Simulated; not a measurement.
Level of theory: DFT, PBE, scalar-relativistic, no spin polarisation; plane waves to 420 eV with PAW datasets, 10×10×8 k-mesh, Gaussian smearing of 0.05 eV; PAW files: the program's generated set soft_2.

The calculation on XSi2, where X is one element, gave:

```yaml
Space_group: P6/mmm (No. 191)
Conventional_cell: a = 4.045 Å, b = 4.045 Å, c = 3.936 Å, α = 90.00°, β = 90.00°, γ = 120.00°
Volume: 18.59 Å³/atom
Band_gap: zero (metallic)
Density_of_states_at_the_Fermi_level: 0.39 states/(eV·atom)
Bader_charges: X 1.29; Si -0.65 e
f_electrons_orthogonalised_atomic_orbitals: X 13.71
Formation_energy_from_the_elements_0_K_uncorrected: -0.46 eV/atom
Bulk_modulus_Birch–Murnaghan: 67 GPa
```

Sites: X on 1a, Si on 2d.

Q: Which element is X?
A. Yb
B. Tm
C. Hf
D. Lu

A: A. X is Yb, so the compound is YbSi2.

The compound is reported in the structure type of the start.

Without a U the 4f levels of Yb lie too near the Fermi level, so their share of the states there, and what hangs on it, is overstated. Spin–orbit coupling, which matters for such heavy elements, is left out. Spin polarisation wasn't allowed in this run, so with an open shell this may not be the ground state.

Wall-clock times with 3 atoms in the input, where recorded: PBE fixed-volume relaxation (7 runs), 7 to 11 s each; PBE single point, 16 s. They ran on 2 threads of Arm Neoverse V2. Each time covers all that its run computed. The hosts were shared, and the program was a development build.
